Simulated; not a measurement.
All numbers below come from DFT PBE, scalar-relativistic, plane waves, PAW. All cells share a 420 eV cutoff and Γ-centred k meshes spaced about 0.3 Å⁻¹ or finer (0.25 for metals, 2π included). No spin polarisation in the final relaxations.

These are static total energies at zero pressure. All come from trial cells, and lower structures may exist.

Problem. Order these relaxed structures of Zr₄Sb by energy, lowest first, with the energy over the lowest of them.
A.

Space group R-3m:H (No. 166). a = 3.340 Å, b = 3.340 Å, c = 36.629 Å, α = 90.00°, β = 90.00°, γ = 120.00°
```json
{"atom": "Zr", "site": "6c", "symmetry": "3m", "x": "0.6667", "y": "0.3333", "z": "0.7308"}
{"atom": "Zr", "site": "6c", "symmetry": "3m", "x": "0.0000", "y": "0.0000", "z": "0.7982"}
{"atom": "Sb", "site": "3a", "symmetry": "-3m", "x": "0.0000", "y": "0.0000", "z": "0.0000"}
```

B.

Space group I4/mmm (No. 139). a = 7.013 Å, b = 7.013 Å, c = 4.823 Å, α = 90.00°, β = 90.00°, γ = 90.00°
```tsv
atom	site	symmetry	x	y	z
Zr	8j	m2m.	0.7991	0.5000	0.0000
Sb	2a	4/mmm	0.0000	0.0000	0.0000
```

C.

Space group P4/nbm:1 (No. 125). a = 6.551 Å, b = 6.551 Å, c = 5.696 Å, α = 90.00°, β = 90.00°, γ = 90.00°
| atom | site | symmetry | x | y | z |
| --- | --- | --- | --- | --- | --- |
| Zr | 8m | ..m | 0.6522 | 0.8478 | 0.2698 |
| Sb | 2a | 422 | 0.5000 | 0.5000 | 0.0000 |

Solution. C (0 meV/atom), A (119 meV/atom), B (328 meV/atom). Forms: C P4/nbm; A Zr and Sb ordered on fcc sites, R-3m; B I4/mmm. Counting Zr atoms around Sb (those within 1.25 times the shortest such distance or 1.15 times the sum of covalent radii; a plus sign parts nearer from farther groups): C has Sb 8; A has Sb 6; B has Sb 8+8.

These runs have no spin–orbit coupling, which can matter for Sb. With atoms moved at random, P4/nbm came back. Without a clear test, and held by symmetry: R-3m and I4/mmm. Some types were kept out of the candidates beforehand, so the set may lack a known form.

Time and hardware: 6 of the runs behind this (PBE cell relaxation; inputs of 5 to 10 atoms) took 9.1 s to 2 min of wall time each (median 32 s), on one thread of AMD EPYC 9R45 (Zen 5). Launch command: `dft run input.yaml --threads 1 --pin off --max-ram 2560MiB --backend cpu --events-out ev --progress --plain --runs-dir out`. The hosts were shared, so the times are rough. The program was a development build.
